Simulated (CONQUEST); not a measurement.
Crystal: CoO.

```
Co O
1.0
     3.01440    0.00000    0.00000
     0.00000    3.01440    0.00000
     0.00000    0.00000    4.26300
Co O
2 2
Direct
  0.00000 0.00000 0.00000
  0.50000 0.50000 0.50000
  0.00000 0.00000 0.50000
  0.50000 0.50000 0.00000
```

```yaml
Program: CONQUEST 1.3
Task: single point
Functional: PBEsol
Potentials_or_basis: PseudoDojo NC PBEsol, DZP, grid cutoff 150 Ha
k_mesh: 9 × 9 × 6
Occupations: fermi-dirac, width 0.05 eV
Spin: collinear spin, ferromagnetic start
Starting_moments: "[2.0, 2.0, 0.0, 0.0] μB"
```

On this cell: pressure -8.3 GPa; largest force zero by symmetry; net moment 5.95 μB per cell; site moments Co +2.60; O +0.37 μB; band gap on the k mesh none (metal or under the smearing width).

The same run follows on a disturbed copy (atoms moved at random, drawn with an rms of 0.05 Å):

```
Co O
1.0
     3.01440    0.00000    0.00000
     0.00000    3.01440    0.00000
     0.00000    0.00000    4.26300
Co O
2 2
Direct
  0.01552 0.99215 0.00045
  0.51552 0.49215 0.50045
  0.00246 0.98998 0.50714
  0.50245 0.48998 0.00714
```

Task: What does the disturbed cell give?

Result: The energy (extrapolated to zero smearing) moves by -0.3 meV/atom; pressure -8.4 GPa; largest force 0.025 eV/Å; net moment 5.95 μB per cell; site moments Co +2.61; O +0.37 μB; band gap on the k mesh none (metal or under the smearing width).

Forces on the atoms (eV/Å):
```
Co  -0.010 -0.002  0.007
Co  -0.010 -0.002  0.007
O    0.023 -0.003  0.009
O    0.023 -0.003  0.009
```

The forces don't sum to zero, so they hold noise of the program's grid.

Caveats: the box holds several primitive cells, so bands are folded and the points are those of the box's own zone; moments can come out somewhat high in this basis; the basis of atomic orbitals isn't converged, which shifts pressures, moduli and gaps; semilocal functionals often make such compounds metallic where correlation or magnetic order opens a gap, which also shifts bond lengths.

Two timed runs behind this (PBEsol single point) took 5 min of wall time each, on one thread of Intel Xeon 6975P-C (Granite Rapids). Launch command: `OMP_NUM_THREADS=1 Conquest`. The hosts were shared, so the times are rough.
